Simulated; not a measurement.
Theory: DFT PBE, scalar-relativistic, plane waves, PAW. Cutoff 420 eV, Γ-centred meshes of about 0.25 Å⁻¹ or finer for metals and 0.3 Å⁻¹ for insulators (2π included), Gaussian smearing. No spin polarisation.

Temperature and zero-point effects are left out.

Two relaxed structures of La2NbO5:

A.

```
CELL_PARAMETERS angstrom
-1.98937 1.98937 7.99218
1.98937 -1.98937 7.99218
1.98937 1.98937 -7.99218
ATOMIC_POSITIONS crystal
La 0.35046 0.35046 0.00000
La 0.69082 0.69082 0.00000
Nb 0.99411 0.99411 0.00000
O 0.10907 0.10907 0.00000
O 0.46452 0.96452 0.50000
O 0.96452 0.46452 0.50000
O 0.26575 0.76575 0.50000
O 0.76575 0.26575 0.50000
```

B.

```
CELL_PARAMETERS angstrom
-2.00621 2.00621 7.08136
2.00621 -2.00621 7.08136
2.00621 2.00621 -7.08136
ATOMIC_POSITIONS crystal
La 0.34036 0.34036 0.00000
La 0.65964 0.65964 0.00000
Nb 0.00000 0.00000 0.00000
O 0.99507 0.49507 0.50000
O 0.50493 0.00493 0.50000
O 0.13906 0.13906 0.00000
O 0.86094 0.86094 0.00000
O 0.25000 0.75000 0.50000
```

Question: Which form is favoured at zero pressure, and by what margin per atom?

Answer: A is lower, by 172 meV/atom. A has space group I4mm (No. 107), 15.8 Å³/atom and no gap on its mesh; B has space group I-4m2 (No. 119), 14.3 Å³/atom and no gap. Counting O atoms around La and Nb (those within 1.25 times the shortest such distance or 1.15 times the sum of covalent radii, 1.27 where that leaves under three; a plus sign parts nearer from farther groups), A has La 4+4, Nb 1+4 and B has La 2+9, Nb 6. The lower one is the more open, so pressure narrows the difference. Both come from trial cells of a structure search, whose lowest cell (I4/m, 15.8 Å³/atom) lies 55 meV/atom below the lower of the two.

In I4mm, I-4m2 an odd number of electrons in the primitive cell allows no gap without spin; a larger cell or a magnetic state could open one. A magnetic state wasn't ruled out in cells without spin, among them I-4m2. Cells relaxed within their symmetry can be saddle points. Some candidate types were left out of the draw beforehand, so a known form may be missing.

Cost: 3 of the runs behind this (PBE cell relaxation; inputs of 8 to 16 atoms) took 5.4 to 13 min of wall time each, on one thread of AMD EPYC 7R43 (Zen 3). Launch command: `dft run input.yaml --threads 1 --pin off --max-ram 2560MiB --backend cpu --events-out ev --progress --plain --runs-dir out`. The hosts were shared with other jobs. The program was a development build.
